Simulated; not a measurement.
Theory: DFT PBE, scalar-relativistic, plane waves, PAW. Settings: cutoff 420 eV, Γ-centred meshes spaced at most about 0.3 Å⁻¹, and about 0.25 Å⁻¹ or finer for metals (2π included), Gaussian smearing. Collinear spin in cells that started with moments and kept them past the coarse steps, no spin elsewhere.

Temperature and zero-point effects are left out.

Two forms of HfNbF₃ were relaxed alike.

1. (site moments Nb 2.7 μB)

```yaml
crystal:
  lattice:
    - [4.39007, 0.00000, 0.00000]
    - [-2.19503, 3.80191, 0.00000]
    - [0.00000, 0.00000, 6.07975]
  atoms:
    - { symbol: Hf, position: [0.00000, 0.00000, 0.50000] }
    - { symbol: Nb, position: [0.00000, 0.00000, 0.00000] }
    - { symbol: F, position: [0.50000, 0.00000, 0.50000] }
    - { symbol: F, position: [0.00000, 0.50000, 0.50000] }
    - { symbol: F, position: [0.50000, 0.50000, 0.50000] }
```

2. (no spin)

```yaml
crystal:
  lattice:
    - [4.37944, 0.00000, 0.00000]
    - [-2.18972, 3.79271, 0.00000]
    - [0.00000, 0.00000, 5.55102]
  atoms:
    - { symbol: Hf, position: [0.00000, 0.00000, 0.50000] }
    - { symbol: Nb, position: [0.00000, 0.00000, 0.00000] }
    - { symbol: F, position: [0.50000, 0.00000, 0.00000] }
    - { symbol: F, position: [0.00000, 0.50000, 0.00000] }
    - { symbol: F, position: [0.50000, 0.50000, 0.00000] }
```

Question: Which arrangement of the elements on these sites is preferred, and by what margin?

Answer: Cell 1 is lower, by 0.30 eV/atom. The two share one framework of sites and differ in which element sits where. Cell 1 has space group P6/mmm (No. 191), 20.3 Å³/atom and no gap on its mesh; cell 2 has space group P6/mmm (No. 191), 18.4 Å³/atom and no gap. Counting F atoms around Hf and Nb (those within 1.25 times the shortest such distance or 1.15 times the sum of covalent radii, 1.27 where that leaves under three; the shortest distance is added where it exceeds 1.18 times the sum of covalent radii), cell 1 has Hf 6, Nb 12 from 3.7 Å and cell 2 has Hf 12 from 3.5 Å, Nb 6. Their magnetic states differ too, which can make part of the margin. The lower one is the more open, so pressure narrows the difference. Both come from invented guesses. A third cell relaxed alike, in Amm2, lies 0.97 eV/atom below the lower of the two.

Spin–orbit coupling, which can matter for Hf, is left out. A magnetic state wasn't ruled out in cells without spin, among them P6/mmm at 18.4 Å³/atom. The magnetic state reached may not be the lowest. Cells relaxed within their symmetry can be saddle points.

Run times: 3 of the runs behind this (PBE cell relaxation; inputs of 5 atoms) took 4 to 7.6 min of wall time each, on one thread of Intel Xeon at 2.5 GHz (Skylake/Cascade Lake). Launch command: `dft run input.yaml --threads 1 --pin off --max-ram 2560MiB --backend cpu --events-out ev --progress --plain --runs-dir out`. The hosts were shared, and the program was a development build.
